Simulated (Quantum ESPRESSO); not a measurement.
**TePt: equation of state with PBE+D2**

The system is TePt.

```xyz
2
Lattice="0.0000 2.8730 2.8730 2.8730 0.0000 2.8730 2.8730 2.8730 0.0000" Properties=species:S:1:pos:R:3 pbc="T T T"
Te    4.3095    4.3095    4.3095
Pt    0.0000    0.0000    0.0000
```

The cell was built by a generator and needn't be a form met in nature.

```
Program             : Quantum ESPRESSO 7.5
Task                : equation of state
Functional          : PBE
Dispersion          : D2
Potentials or basis : GBRV 1.5 PBEsol
Cutoff              : 612 eV
Density cutoff      : 4898 eV
k mesh              : 8 × 8 × 8
Occupations         : fermi-dirac, width 0.1 eV
Spin                : no spin polarisation
```

```yaml
Equilibrium_volume: "25.61 Å³/atom (rough: see the caveat)"
Bulk_modulus: 111 GPa (rough)
```

Energy against volume, from the lowest point:
| volume (Å³/atom) | energy (meV/atom) |
| --- | --- |
| 22.292 | 202.10 |
| 22.766 | 140.65 |
| 23.241 | 92.16 |
| 23.715 | 55.10 |
| 24.189 | 28.19 |
| 24.663 | 10.16 |
| 25.138 | 0.00 |

All runs of the series together: 2.1 min on 1 thread of Intel(R) Xeon(R) Platinum 8375C CPU @ 2.90GHz (Ice Lake) (shared host).

Caveat: the potentials were made for another functional, which shifts forces and pressure; the minimum lies near or beyond the end of the volumes run. Spin-orbit coupling is left out, which matters for the levels of Pt, Te.
